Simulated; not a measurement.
All numbers below come from DFT PBE, scalar-relativistic, plane waves, PAW. All cells share a 420 eV cutoff and Γ-centred k meshes spaced about 0.3 Å⁻¹ or finer (0.25 for metals, 2π included). No spin polarisation.

All energies are static (0 K, no zero-point motion).

Compare these two cells of SiB, each relaxed at this level.

1. Space group P-6m2 (No. 187), hexagonal, a = 3.200 Å, c = 5.854 Å. Si is surrounded by 3 B at 2.06 Å and 1 Si at 2.37 Å; B has 1 B at 1.64 Å and 3 Si at 2.06 Å.

2. Space group P6_3mc (No. 186), hexagonal, a = 3.181 Å, c = 5.844 Å. Around Si lie 4 B at 1.99–2.06 Å; around B lie 4 Si at 1.99–2.06 Å.

Question: Which placement of the atoms is lower in energy, and by how much?

Answer: Cell 1 is lower, by 14 meV/atom. The two share one framework of sites and differ in which element sits where. Cell 1 has Si and B ordered on lonsdaleite sites, space group P-6m2 (No. 187), 13.0 Å³/atom and no gap on its mesh; cell 2 has the wurtzite type, space group P6_3mc (No. 186), 12.8 Å³/atom and no gap. Counting B atoms around Si (those within 1.25 times the shortest such distance or 1.15 times the sum of covalent radii), cell 1 has Si 3 and cell 2 has Si 4. Cell 1 holds Si–Si pairs (shortest 2.37 Å) and B–B pairs (shortest 1.64 Å); in cell 2 the shortest Si–Si distance is 3.18 Å and the shortest B–B distance is 3.18 Å. Even the lower one lies +0.37 eV/atom against the reference forms of the elements (uncorrected), so neither is stable at this level. Both come from trial cells of a structure search, whose lowest cell (P2_1, 11.8 Å³/atom) lies 122 meV/atom below the lower of the two.

The k mesh leaves some 4 meV/atom of noise in the energy of each metallic cell. With atoms moved at random, cell 2 (by 135 meV/atom) fell into a lower structure and cell 1 came back.

Time and hardware: 3 of the runs behind this (PBE cell relaxation; inputs of 4 to 8 atoms) took 21 s to 2.3 min of wall time each, on one thread of Intel Xeon Platinum 8375C (Ice Lake). Launch command: `dft run input.yaml --threads 1 --pin off --max-ram 2560MiB --backend cpu --events-out ev --progress --plain --runs-dir out`. The hosts were shared, and the program was a development build.
